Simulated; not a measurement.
Input of a run:

The input input.yaml:

```yaml
crystal:
  lattice:
    - [3.40340081, 0.0, 0.0]
    - [0.0, 3.40340081, 0.0]
    - [0.0, 0.0, 3.40340081]
  atoms:
    - { symbol: Ti, position: [0.0, 0.0, 0.0] }
    - { symbol: Se, position: [0.5, 0.5, 0.5] }
kpoints:
  mp_grid: { grid: [8, 8, 8] }
scf:
  occupations: { method: fermi_dirac, width: 0.05 }
hamiltonian:
  xc: pbe
  pseudopotentials: { kind: all_electron, datasets: crystal }
output:
  forces: true
  stress: true
  eigenvalues: true
  dos: { projected: false, de: 0.1, e_range: [-14, 8] }
  elf: true
  volumetric_format: npy
```

Potentials or basis: all-electron PAW datasets made for the crystal.

Command:

```bash
$ dft run input.yaml --threads 1 --pin off --max-ram 3072MiB --backend cpu --events-out ev --progress --plain --runs-dir out
```

(1) Estimate the band gap on the k mesh.

(2) Estimate the pressure.

## Answers

(1) none (metal or under the smearing width).

(2) -14.2 GPa.

Caveat: the program warned that the printed levels may be off, so bands, gaps and densities of states are rough; the density of states is complete only up to the lowest level of the last band computed.

Time and hardware: the run behind this (2 atoms in its input) needed 6.7 s on one thread of Arm Neoverse V1, with a peak memory of 0.41 GiB. The host was shared, so the time is rough. The program was a development build.
